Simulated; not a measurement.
A free-standing MoSi2N4-type monolayer of HfGe₂N₄ at its r2SCAN geometry, run at 3 levels of theory. Values at 0 K without nuclear motion; spin polarisation is off, and the phase may be a hypothetical one.

The r2SCAN input:
```yaml
crystal:
  lattice:
    - [3.1388309414, 0.0, 0.0]
    - [-1.5694154707, 2.7183073334, 0.0]
    - [0.0, 0.0, 38.4488351152]
  atoms:
    - { symbol: Hf, position: [0.0, 0.0, 0.3381116739] }
    - { symbol: "N", position: [0.3333333333, 0.6666666667, 0.3684904796] }
    - { symbol: "N", position: [0.6666666667, 0.3333333333, 0.3077328682] }
    - { symbol: Ge, position: [0.3333333333, 0.6666666667, 0.4168163191] }
    - { symbol: Ge, position: [0.6666666667, 0.3333333333, 0.2594070287] }
    - { symbol: "N", position: [0.6666666667, 0.3333333333, 0.4311335249] }
    - { symbol: "N", position: [0.3333333333, 0.6666666667, 0.2450898228] }
  periodic: [true, true, false]
kpoints:
  mp_grid: { grid: [12, 12, 1] }
  band_path:
    path:
      - [0.0, 0.0, 0.0]
      - [0.5, 0.0, 0.0]
      - [0.3333333333, 0.3333333333, 0.0]
      - [0.0, 0.5, 0.0]
    npoints: 1
hamiltonian:
  xc: r2scan
scf:
  occupations: { method: fixed }
  n_extra_bands: 5
output:
  forces: true
  stress: true
  eigenvalues: true
  write_density: true
  write_potential: true
  elf: true
  volumetric_format: npy
```

Main results, then, where recorded, the levels near the gap in eV from the Fermi energy (columns number the bands from 0), one row a point of the path (Γ, M, K, M):
```
Crystal: 7 atoms, lattice volume = 328.057 Å³
Symmetry: 12 space group operations
Space group: P-3m1 (ITA 164)
```
```
Basis set: ecut = 500 eV, 8325 PW (Γ)
k-points: 19 of 144
SCF converged after 8 iterations
Free energy (F): -25882.694322 eV
Fermi energy:    -6.554261 eV
--- Forces (eV/Å), atoms counted from 1 ---
  atom   1  Hf      0.00000      0.00000      0.00000
  atom   2  N       0.00000      0.00000      0.00009
  atom   3  N       0.00000      0.00000    -0.00009
  atom   4  Ge      0.00000      0.00000    -0.00313
  atom   5  Ge      0.00000      0.00000      0.00313
  atom   6  N       0.00000      0.00000      0.00142
  atom   7  N       0.00000      0.00000    -0.00142
--- 2D stress c σ (N/m, compression-positive) ---
        0.004507       0.000000       0.000000
        0.000000       0.004507       0.000000
        0.000000       0.000000       0.000000
  P = ½ c Tr σ = 0.0045 N/m
```
```tsv
band_32	band_33	band_34	band_35	band_36	band_37	band_38	band_39
-2.159	-2.112	-0.985	0.000	0.000	1.848	2.512	4.304
-3.193	-2.534	-1.567	-0.702	-0.648	1.772	3.700	4.384
-3.718	-3.212	-1.302	-1.219	-1.219	4.634	5.081	5.081
-3.193	-2.534	-1.567	-0.702	-0.648	1.772	3.700	4.384
```

With r2SCAN the valence top lies at Γ and the conduction bottom at M, 1.77 eV higher; the smallest vertical gap, at Γ, is 1.85 eV.

HSE06. Against the first input these blocks differ (the band path and keys that only write files left aside):
```yaml
kpoints:
  mp_grid: { grid: [6, 6, 1] }
hamiltonian:
  xc: hse06
```

```
Basis set: ecut = 420 eV, 6381 PW (Γ)
k-points: 7 of 36
Exchange kernel: α = 0.2500, screened, ω = 0.2079 Å⁻¹, Wigner–Seitz truncation, v(0) = 1044.1345 eV·Å³, q-mesh 6×6×1
hybrid outer 1: dexx = +3.772e-2 eV, tail = 9.54e-4 eV
hybrid outer 2: dexx = +2.479e-6 eV, tail = 2.66e-7 eV, Δε = 8.40e-3 eV, ΔF = 7.23e-3 eV/Å
hybrid outer 3: dexx = +2.669e-9 eV, tail = 3.89e-9 eV, Δε = 1.53e-4 eV, ΔF = 7.41e-5 eV/Å
hybrid SCF converged: 3 outer / 16 inner (+5 warm-up)
Free energy (F): -25852.579963 eV
Fermi energy:    -7.078608 eV
--- Forces (eV/Å), atoms counted from 1 ---
  atom   1  Hf      0.00000      0.00000      0.00000
  atom   2  N       0.00000      0.00000      0.01079
  atom   3  N       0.00000      0.00000    -0.01079
  atom   4  Ge      0.00000      0.00000      0.05496
  atom   5  Ge      0.00000      0.00000    -0.05496
  atom   6  N       0.00000      0.00000    -0.13380
  atom   7  N       0.00000      0.00000      0.13380
--- 2D stress c σ (N/m, compression-positive) ---
       -0.366330       0.000000       0.000000
        0.000000      -0.366330       0.000000
        0.000000       0.000000       0.000000
  P = ½ c Tr σ = -0.3663 N/m
```
```tsv
band_32	band_33	band_34	band_35	band_36	band_37	band_38	band_39
-2.151	-2.151	-1.001	0.000	0.000	2.734	3.367	5.220
-3.456	-2.667	-1.735	-0.801	-0.708	2.464	4.473	5.221
-3.844	-3.468	-1.428	-1.380	-1.380	5.482	5.981	5.981
-3.456	-2.667	-1.735	-0.801	-0.708	2.464	4.473	5.221
```

The HSE06 gap is indirect, 2.46 eV (Γ to M), below the direct gap of 2.73 eV at Γ. The mean stress, -0.4 N/m, is small, and the program warns that its thresholds are loose for a hybrid's stress.

**Question.** Another run on the same cell gave
```
Basis set: ecut = 420 eV, 6381 PW (Γ)
k-points: 7 of 36
hybrid outer 1: dexx = +5.041e-2 eV, tail = 1.09e-3 eV
hybrid outer 2: dexx = +4.227e-6 eV, tail = 4.78e-7 eV, Δε = 6.79e-3 eV, ΔF = 1.21e-2 eV/Å
hybrid outer 3: dexx = +3.259e-9 eV, tail = 3.89e-9 eV, Δε = 3.43e-4 eV, ΔF = 1.20e-4 eV/Å
hybrid SCF converged: 3 outer / 15 inner (+5 warm-up)
Free energy (F): -25850.532029 eV
Fermi energy:    -7.455110 eV
--- Forces (eV/Å), atoms counted from 1 ---
  atom   1  Hf      0.00000      0.00000      0.00000
  atom   2  N       0.00000      0.00000      0.02196
  atom   3  N       0.00000      0.00000    -0.02196
  atom   4  Ge      0.00000      0.00000      0.06575
  atom   5  Ge      0.00000      0.00000    -0.06575
  atom   6  N       0.00000      0.00000    -0.14981
  atom   7  N       0.00000      0.00000      0.14981
--- 2D stress c σ (N/m, compression-positive) ---
       -0.402891       0.000000       0.000000
        0.000000      -0.402891       0.000000
        0.000000       0.000000       0.000000
  P = ½ c Tr σ = -0.4029 N/m
```
```tsv
band_32	band_33	band_34	band_35	band_36	band_37	band_38	band_39
-2.157	-2.157	-1.009	0.000	0.000	3.444	4.088	5.959
-3.499	-2.703	-1.766	-0.815	-0.717	3.177	5.208	5.961
-3.874	-3.516	-1.457	-1.407	-1.407	6.226	6.726	6.726
-3.499	-2.703	-1.766	-0.815	-0.717	3.177	5.208	5.961
```
Which level of theory and mesh gave it?

**Answer.** It is PBE0, judged by the exchange loop and the size of the gap (a near hybrid could fit too), on 6×6×1; the blocks that differ from the first input, but for the band path:
```yaml
kpoints:
  mp_grid: { grid: [6, 6, 1] }
hamiltonian:
  xc: pbe0
```
With PBE0 the valence top lies at Γ and the conduction bottom at M, 3.18 eV higher; the smallest vertical gap, at Γ, is 3.44 eV. The mean stress, -0.4 N/m, is small, and the program warns that its thresholds are loose for a hybrid's stress.

The hybrids run on coarser meshes, which limits their stresses and small splittings of levels.

Totals of different functionals can't be compared.

No spin-orbit coupling is included; it can move band edges with weight on the heavy atoms by tenths of an eV.

For some runs the program warns that the potential is rough where the density is thin, which bears on empty states near the vacuum.

Wall-clock times with 7 atoms in the input: PBE band structure, 10 s; r2SCAN single point, 16 s; PBE relaxation, 49 s; r2SCAN relaxation, 57 s; HSE06 single point, 2.7 min; PBE0 single point, 2.7 min. They ran on 4 threads of Arm Neoverse V1. Launch command: `dft run input.yaml --threads 4 --pin off --max-ram 5529MiB --backend cpu --events-out ev --progress --plain --runs-dir out`. This isn't a like-for-like benchmark. The hosts were shared, so the times are rough. The program was a development build.
